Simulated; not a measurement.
The calculation used DFT PBE, scalar-relativistic, plane waves, PAW. All cells share a 420 eV cutoff and Γ-centred k meshes spaced about 0.3 Å⁻¹ or finer (0.25 for metals, 2π included). No spin polarisation.

Temperature and zero-point effects are left out.

Two relaxed structures of BeZn2Te3:

A.

Space group I-4m2 (No. 119). a = 4.236 Å, b = 4.236 Å, c = 18.149 Å, α = 90.00°, β = 90.00°, γ = 90.00°
```json
{"atom": "Be", "site": "2a", "symmetry": "-4m2", "x": "0.0000", "y": "0.0000", "z": "0.0000"}
{"atom": "Zn", "site": "4e", "symmetry": "2mm.", "x": "0.5000", "y": "0.5000", "z": "0.1622"}
{"atom": "Te", "site": "2d", "symmetry": "-4m2", "x": "0.5000", "y": "0.0000", "z": "0.2500"}
{"atom": "Te", "site": "4f", "symmetry": "2mm.", "x": "0.0000", "y": "0.5000", "z": "0.0737"}
```

B.

Space group Imm2 (No. 44). a = 4.236 Å, b = 12.715 Å, c = 6.027 Å, α = 90.00°, β = 90.00°, γ = 90.00°
```
atom  site  symmetry       x       y       z
  Be    2a       mm2  0.0000  0.0000  0.0014
  Zn    4d       m.. 0.0000  0.3364  0.0004
  Te    4d       m.. 0.5000  0.3420  0.7348
  Te    2b       mm2  0.5000  0.0000  0.7781
```

Task: Which is lower in energy, and by how much?

Result: B is lower, by 9 meV/atom. A has Be and Zn ordered on zinc blende sites, space group I-4m2 (No. 119), 27.1 Å³/atom and a gap of 1.68 eV on its mesh; B has Be and Zn ordered on zinc blende sites, space group Imm2 (No. 44), 27.1 Å³/atom and a gap of 1.72 eV. Counting Te atoms around Be and Zn (those within 1.25 times the shortest such distance or 1.15 times the sum of covalent radii, 1.27 where that leaves under three), A and B both have Be 4, Zn 4. Both come from trial cells of a structure search.

These runs have no spin–orbit coupling, which can matter for Te. Kohn–Sham gaps at this level usually fall short of measured ones. The missing spin–orbit coupling can work the other way here. With atoms moved at random, B came back. A had no clear such test and can be a saddle point.

Cost: of two of the runs behind this (PBE cell relaxation; inputs of 6 atoms), the shorter took 6.7 min of wall time and the longer 7.7 min, on one thread of Intel Xeon at 2.5 GHz (Skylake/Cascade Lake). Launch command: `dft run input.yaml --threads 1 --pin off --max-ram 2560MiB --backend cpu --events-out ev --progress --plain --runs-dir out`. The hosts were shared, and the program was a development build.
